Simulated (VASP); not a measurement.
# LaSb in VASP: one cell, several levels of theory

What does VASP give for zincblende LaSb, under +4.0 % strain along [111] alone, the cell held fixed? Runs: PBE, r2SCAN. The results are then set beside those of the unnamed code for the same cell. This is a trial cell built on a prototype, not taken from a measured structure, and it needn't be the compound's ground state.

The runs shown are made with VASP 6.6.1. PAW datasets, plane waves. The structure was generated, not taken from experiment, and needn't be the ground state; spin polarisation is off.

## Step 1: The system as given

The cell comes from an earlier relaxation with r2SCAN in another program, then strained, with the atoms relaxed again.

The symmetry is R3m (No. 160, trigonal); a = 5.143 Å, c = 13.105 Å in the conventional setting, 50.04 Å³ an atom. La has 4 Sb at 3.19–3.21 Å; Sb has 4 La at 3.19–3.21 Å.

Structure file:

Space group R3m:H (No. 160). a = 5.143 Å, b = 5.143 Å, c = 13.105 Å, α = 90.00°, β = 90.00°, γ = 120.00°
| atom | site | symmetry | x | y | z |
| --- | --- | --- | --- | --- | --- |
| La | 3a | 3m | 0.6667 | 0.3333 | 0.3308 |
| Sb | 3a | 3m | 0.6667 | 0.3333 | 0.0859 |

## Step 2: PBE at this geometry

INCAR reads:

```
ENCUT = 520.000000
SIGMA = 0.020000
EDIFF = 1.00e-07
GGA = PE
PREC = Accurate
IBRION = -1
ISIF = 2
ISMEAR = -1
NBANDS = 15
NELM = 120
NSW = 0
LASPH = .TRUE.
LCHARG = .TRUE.
LELF = .TRUE.
LWAVE = .FALSE.
LREAL = .FALSE.
```

KPOINTS reads:

```
KPOINTS created by Atomic Simulation Environment
0
Gamma
6 6 6
0 0 0
```

KPOINTS_OPT reads:

```
special points
6
Reciprocal
0.0000000000 0.0000000000 0.0000000000 1
-0.5000000000 -0.5000000000 0.0000000000 1
-0.3750000000 -0.3750000000 0.2500000000 1
-0.3750000000 0.0000000000 0.3750000000 1
0.0000000000 0.0000000000 0.5000000000 1
-0.5000000000 -0.2500000000 0.2500000000 1
```

POSCAR reads:

```
La Sb
 1.0000000000000000
     0.0974708620000000    3.7344433241999999    3.7344433241999999
     3.7344433241999999    0.0974708620000000    3.7344433241999999
     3.7344433241999999    3.7344433241999999    0.0974708620000000
 La  Sb
   1   1
Cartesian
  0.0192094404570477  0.0192094404570477  0.0192094404570477
  1.8723799371429515  1.8723799371429515  1.8723799371429515
```

The run uses the recommended PBE PAW datasets (16 valence electrons a neutral cell).

Launch:

```console
$ mpirun -np 1 vasp_std
```

Printed to the terminal (iteration lines stand in OSZICAR):

```text
POSCAR found type information on POSCAR LaSb
 POSCAR found :  2 types and       2 ions
 LDA part: xc-table for (Slater+PW92), standard interpolation
 POSCAR, INCAR and KPOINTS ok, starting setup
 FFT: planning ... GRIDC
 FFT: planning ... GRID_SOFT
 FFT: planning ... GRID
 WAVECAR not read
 entering main loop
 Start KPOINTS_OPT (optional k-point list driver)
k-point batch [1-6\6]
```

OSZICAR:

```text
N       E                     dE             d eps       ncg     rms          rms(c)
DAV:   1     0.141058057934E+03    0.14106E+03   -0.51313E+03   960   0.107E+03
DAV:   2     0.691046458579E+01   -0.13415E+03   -0.12490E+03  1306   0.174E+02
DAV:   3    -0.984705990396E+01   -0.16758E+02   -0.16462E+02  1429   0.104E+02
DAV:   4    -0.108300048871E+02   -0.98294E+00   -0.98134E+00  1736   0.213E+01
DAV:   5    -0.108561573396E+02   -0.26152E-01   -0.26142E-01  1306   0.328E+00    0.357E+00
DAV:   6    -0.105020919827E+02    0.35407E+00   -0.87305E-01  1444   0.366E+00    0.234E+00
DAV:   7    -0.104588995630E+02    0.43192E-01   -0.35599E-01  1554   0.286E+00    0.984E-01
DAV:   8    -0.104721822722E+02   -0.13283E-01   -0.49468E-02  1784   0.186E+00    0.300E-01
DAV:   9    -0.104741178665E+02   -0.19356E-02   -0.61032E-03  1698   0.919E-01    0.157E-01
DAV:  10    -0.104740557144E+02    0.62152E-04   -0.41920E-04  1509   0.186E-01    0.847E-02
DAV:  11    -0.104742925692E+02   -0.23685E-03   -0.44148E-04  1275   0.122E-01    0.117E-02
DAV:  12    -0.104743112311E+02   -0.18662E-04   -0.51158E-05  1476   0.420E-02    0.770E-03
DAV:  13    -0.104743121422E+02   -0.91105E-06   -0.23415E-05  1830   0.334E-02    0.376E-03
DAV:  14    -0.104743113450E+02    0.79716E-06   -0.25081E-06  1286   0.645E-03    0.827E-04
DAV:  15    -0.104743115864E+02   -0.24136E-06   -0.36226E-07  1303   0.427E-03    0.482E-04
DAV:  16    -0.104743115551E+02    0.31260E-07   -0.48569E-08   963   0.146E-03
   1 F= -.10474312E+02 E0= -.10474312E+02  d E =-.595979E-12
       N       E                     dE             ncg
DAV:   1     0.130848436522E+04   -0.21052E+04      180
DAV:   2     0.516379728270E+03   -0.79210E+03      236
DAV:   3     0.429975406379E+03   -0.86404E+02      254
DAV:   4     0.424452139289E+03   -0.55233E+01      332
DAV:   5     0.424346792364E+03   -0.10535E+00      229
DAV:   6     0.424332989196E+03   -0.13803E-01      332
DAV:   7     0.424332654099E+03   -0.33510E-03      244
DAV:   8     0.424332598860E+03   -0.55240E-04      353
DAV:   9     0.424332597686E+03   -0.11738E-05      250
DAV:  10     0.424332597564E+03   -0.12174E-06      314
DAV:  11     0.424332597556E+03   -0.78542E-08      188
```

The lines after F= are the extra pass for the points of KPOINTS_OPT, at fixed density; their E is not a total energy.

Parts of OUTCAR:

```text
k-points           NKPTS =     32   k-points in BZ     NKDIM =     32   number of bands    NBANDS=     15

   NELECT =      16.0000    total number of electrons

   dimension x,y,z NGX =    40 NGY =   40 NGZ =   40
   dimension x,y,z NGXF=    80 NGYF=   80 NGZF=   80

  energy-cutoff  :      520.00
  volume of cell :      100.08
      direct lattice vectors                 reciprocal lattice vectors
     0.097470862  3.734443324  3.734443324    -0.139247980  0.135705985  0.135705985
     3.734443324  0.097470862  3.734443324     0.135705985 -0.139247980  0.135705985
     3.734443324  3.734443324  0.097470862     0.135705985  0.135705985 -0.139247980

 k-points in reciprocal lattice and weights: KPOINTS created by Atomic Simulation Env
   0.00000000  0.00000000  0.00000000       0.005
   0.16666667 -0.00000000 -0.00000000       0.028
   0.33333333  0.00000000 -0.00000000       0.028
   0.50000000  0.00000000  0.00000000       0.014
   0.16666667  0.16666667 -0.00000000       0.028
   0.33333333  0.16666667 -0.00000000       0.056
   0.50000000  0.16666667  0.00000000       0.056
  -0.33333333  0.16666667 -0.00000000       0.056
[... 24 more k-points ...]

 E-fermi :   3.5616

 k-point     1 :       0.0000    0.0000    0.0000
  band No.  band energies     occupation
      1     -29.6036      2.00000
      2     -13.2507      2.00000
      3     -13.2499      2.00000
      4     -13.2499      2.00000
      5      -4.6453      2.00000
      6       2.1151      2.00000
      7       2.2569      2.00000
      8       2.2569      2.00000
      9       4.6281      0.00000
     10       5.1254      0.00000
     11       5.1391      0.00000
     12       5.1391      0.00000
     13       5.1984      0.00000
     14       5.1984      0.00000
     15       5.2054      0.00000

 k-point     2 :       0.1667   -0.0000   -0.0000
  band No.  band energies     occupation
      1     -29.6026      2.00000
      2     -13.2759      2.00000
      3     -13.2536      2.00000
      4     -13.2535      2.00000
      5      -4.5455      2.00000
      6       2.0213      2.00000
      7       2.2267      2.00000
      8       2.3290      2.00000
      9       4.8577      0.00000
     10       5.0929      0.00000
     11       5.1156      0.00000
     12       5.1283      0.00000
     13       5.1844      0.00000
     14       5.1885      0.00000
     15       5.2006      0.00000

 k-point     3 :       0.3333    0.0000   -0.0000
  band No.  band energies     occupation
      1     -29.6008      2.00000
      2     -13.3263      2.00000
      3     -13.2609      2.00000
      4     -13.2595      2.00000
      5      -4.3491      2.00000
      6       1.8742      2.00000
      7       2.3873      2.00000
      8       2.4508      2.00000
      9       4.9894      0.00000
     10       5.0441      0.00000
     11       5.0748      0.00000
     12       5.1053      0.00000
     13       5.1829      0.00000
     14       5.1867      0.00000
     15       5.2024      0.00000

 k-point     4 :       0.5000    0.0000    0.0000
  band No.  band energies     occupation
      1     -29.5998      2.00000
      2     -13.3511      2.00000
      3     -13.2645      2.00000
      4     -13.2625      2.00000
      5      -4.2533      2.00000
      6       1.9167      2.00000
      7       2.4563      2.00000
      8       2.4969      2.00000
      9       5.0004      0.00000
     10       5.0452      0.00000
     11       5.0573      0.00000
     12       5.0722      0.00000
     13       5.1867      0.00000
     14       5.1894      0.00000
     15       5.2034      0.00000

 k-point     5 :       0.1667    0.1667   -0.0000
  band No.  band energies     occupation
      1     -29.6024      2.00000
      2     -13.2771      2.00000
      3     -13.2581      2.00000
      4     -13.2574      2.00000
      5      -4.5125      2.00000
      6       1.8782      2.00000
      7       2.3236      2.00000
      8       2.4076      2.00000
      9       4.8679      0.00000
     10       4.9917      0.00000
     11       5.1401      0.00000
     12       5.1448      0.00000
     13       5.1492      0.00000
     14       5.2125      0.00000
     15       5.2199      0.00000

 k-point     6 :       0.3333    0.1667   -0.0000
  band No.  band energies     occupation
      1     -29.6009      2.00000
      2     -13.3140      2.00000
      3     -13.2662      2.00000
      4     -13.2650      2.00000
      5      -4.3477      2.00000
      6       1.7623      2.00000
      7       2.4797      2.00000
      8       2.5119      2.00000
      9       4.8106      0.00000
     10       5.0399      0.00000
     11       5.0987      0.00000
     12       5.1344      0.00000
     13       5.1581      0.00000
     14       5.2058      0.00000
     15       5.2212      0.00000

 k-point     7 :       0.5000    0.1667    0.0000
  band No.  band energies     occupation
      1     -29.5996      2.00000
      2     -13.3438      2.00000
      3     -13.2765      2.00000
      4     -13.2675      2.00000
      5      -4.2186      2.00000
      6       1.9324      2.00000
      7       2.4162      2.00000
      8       2.5890      2.00000
      9       4.8646      0.00000
     10       5.0528      0.00000
     11       5.0654      0.00000
     12       5.1066      0.00000
     13       5.1699      0.00000
     14       5.1943      0.00000
     15       5.2235      0.00000

 k-point     8 :      -0.3333    0.1667   -0.0000
  band No.  band energies     occupation
      1     -29.5998      2.00000
      2     -13.3377      2.00000
      3     -13.2779      2.00000
      4     -13.2629      2.00000
      5      -4.2504      2.00000
      6       1.9565      2.00000
      7       2.3587      2.00000
      8       2.5249      2.00000
      9       4.9506      0.00000
     10       5.0069      0.00000
     11       5.0884      0.00000
     12       5.1050      0.00000
     13       5.1775      0.00000
     14       5.1827      0.00000
     15       5.2310      0.00000

 k-point     9 :      -0.1667    0.1667    0.0000
  band No.  band energies     occupation
      1     -29.6013      2.00000
      2     -13.3040      2.00000
      3     -13.2663      2.00000
      4     -13.2559      2.00000
      5      -4.4129      2.00000
      6       1.8802      2.00000
      7       2.3409      2.00000
      8       2.4073      2.00000
      9       4.9748      0.00000
     10       4.9952      0.00000
     11       5.0832      0.00000
     12       5.1343      0.00000
     13       5.1717      0.00000
     14       5.1825      0.00000
     15       5.2336      0.00000

 k-point    10 :       0.3333    0.3333    0.0000
  band No.  band energies     occupation
      1     -29.6000      2.00000
      2     -13.3291      2.00000
      3     -13.2737      2.00000
      4     -13.2723      2.00000
      5      -4.2484      2.00000
      6       1.5428      2.00000
      7       2.7173      2.00000
      8       2.7946      2.00000
      9       4.4867      0.00000
     10       5.0675      0.00000
     11       5.1023      0.00000
     12       5.1422      0.00000
     13       5.1471      0.00000
     14       5.2226      0.00000
     15       5.2509      0.00000

 k-point    11 :       0.5000    0.3333   -0.0000
  band No.  band energies     occupation
      1     -29.5991      2.00000
      2     -13.3447      2.00000
      3     -13.2851      2.00000
      4     -13.2767      2.00000
      5      -4.1511      2.00000
      6       1.6342      2.00000
      7       2.7765      2.00000
      8       2.8599      2.00000
      9       4.5043      0.00000
     10       5.0539      0.00000
     11       5.0805      0.00000
     12       5.1358      0.00000
     13       5.1459      0.00000
     14       5.2085      0.00000
     15       5.2491      0.00000

 k-point    12 :      -0.3333    0.3333    0.0000
  band No.  band energies     occupation
      1     -29.5990      2.00000
      2     -13.3404      2.00000
      3     -13.2966      2.00000
      4     -13.2714      2.00000
      5      -4.1518      2.00000
      6       1.9842      2.00000
      7       2.3924      2.00000
      8       2.7444      2.00000
      9       4.5745      0.00000
     10       5.0373      0.00000
     11       5.0920      0.00000
     12       5.1258      0.00000
     13       5.1620      0.00000
     14       5.1931      0.00000
     15       5.2507      0.00000

[... the tables of k-points 13 to 32 left out ...]

  Total       -0.7156555     -0.7156555     -0.7156555     -0.1069203     -0.1069203     -0.1069203
  in kB      -11.4563884    -11.4563884    -11.4563884     -1.7116056     -1.7116056     -1.7116056
  external PRESSURE =     -11.4563884 kB  Pullay stress =       0.0000000 kB

 POSITION                                       TOTAL-FORCE (eV/Angst)
 -----------------------------------------------------------------------------------
      0.01921      0.01921      0.01921         0.005014      0.005014      0.005014
      1.87238      1.87238      1.87238        -0.005014     -0.005014     -0.005014
 -----------------------------------------------------------------------------------
    total drift:                                0.000312      0.000312      0.000312

  FREE ENERGIE OF THE ION-ELECTRON SYSTEM (eV)
  ---------------------------------------------------
  free  energy   TOTEN  =       -10.4743115551 eV

  energy  without entropy=      -10.4743115551  energy(sigma->0) =      -10.47431156
```

Hardware: 1 MPI rank of Intel Xeon 6975P-C, shared host.

The levels at the points of KPOINTS_OPT are read from vasprun.xml.

Band energies at the special points (eV, zero at the top of v, the last band that the electrons fill by count):

| point | v−1 | v | c | c+1 |
| --- | --- | --- | --- | --- |
| Γ | -0.81 | -0.81 | 1.56 | 2.06 |
| X | -0.08 | 0.00 | 1.39 | 1.97 |
| U | -0.46 | -0.17 | 1.37 | 2.01 |
| K | -0.43 | -0.22 | 1.38 | 2.00 |
| L | -0.61 | -0.57 | 1.94 | 1.98 |
| W | -0.91 | -0.01 | 1.32 | 1.98 |

Gap with PBE: 1.32 eV, valence top at X, conduction bottom at W. Least direct gap: 1.33 eV. The pressure is -1.15 GPa; the forces vanish within 0.01 eV/Å.

Axes a, b and c in the maps are those of this run's conventional cell (a, b, c = 5.143, 5.143, 13.105 Å).

Density in a lattice plane of the grid's cell (edges 5.14 and 13.11 Å, at 0.000 of the third edge), which holds La and Sb.

Ten even steps from '0' (-0.38 e/Å³) to '9' (1.64 e/Å³):
```
9832222238
3222111222
3322212223
3332222233
0232222232
3332222233
2222222222
2222222222
1112222211
1112222211
1122222221
1122232221
1122222221
1112222211
1112222211
1112222211
1222222222
2222222222
9732222237
0952222259
```
Columns run along the first of these edges and rows up along the second, over one cell in 10 and 20 even steps from the bottom left corner. Atoms in the plane (fractional): La at (1.00, 1.00), Sb at (1.00, 0.75).

ELF in the same plane.

Values, 12 rows by 6 columns:
```
0.62 0.25 0.03 0.07 0.03 0.25
0.84 0.82 0.51 0.05 0.51 0.82
0.43 0.81 0.59 0.03 0.59 0.81
0.81 0.80 0.17 0.15 0.17 0.80
0.29 0.14 0.03 0.04 0.03 0.14
0.02 0.08 0.51 0.71 0.51 0.08
0.03 0.18 0.60 0.69 0.60 0.18
0.03 0.09 0.16 0.23 0.16 0.09
0.01 0.02 0.03 0.03 0.03 0.02
0.02 0.10 0.51 0.61 0.51 0.10
0.77 0.19 0.59 0.77 0.59 0.19
0.24 0.85 0.17 0.70 0.17 0.85
```
Columns run along the first of these edges and rows up along the second, over one cell in 6 and 12 even steps from the bottom left corner. Atoms in the plane (fractional): La at (1.00, 1.00), Sb at (1.00, 0.75).

Both are smooth fields of the valence electrons: close to the nuclei they are not physical.

The highest ELF values outside the cores: 0.85 in the shell around Sb, 1.1 Å from Sb; 0.85 on the Sb–La line, 1.1 Å from Sb; 0.85 beside Sb, off the lines to its neighbours, 1.1 Å from Sb.

(Continued in part 2 of 2.)

Wall time of the runs with 2 atoms in the input: PBE single point, 32 s; r2SCAN single point, 1.9 min. They ran on one MPI rank of Intel Xeon 6975P-C. This isn't a like-for-like benchmark. The machines were shared with other jobs, which can slow a run.
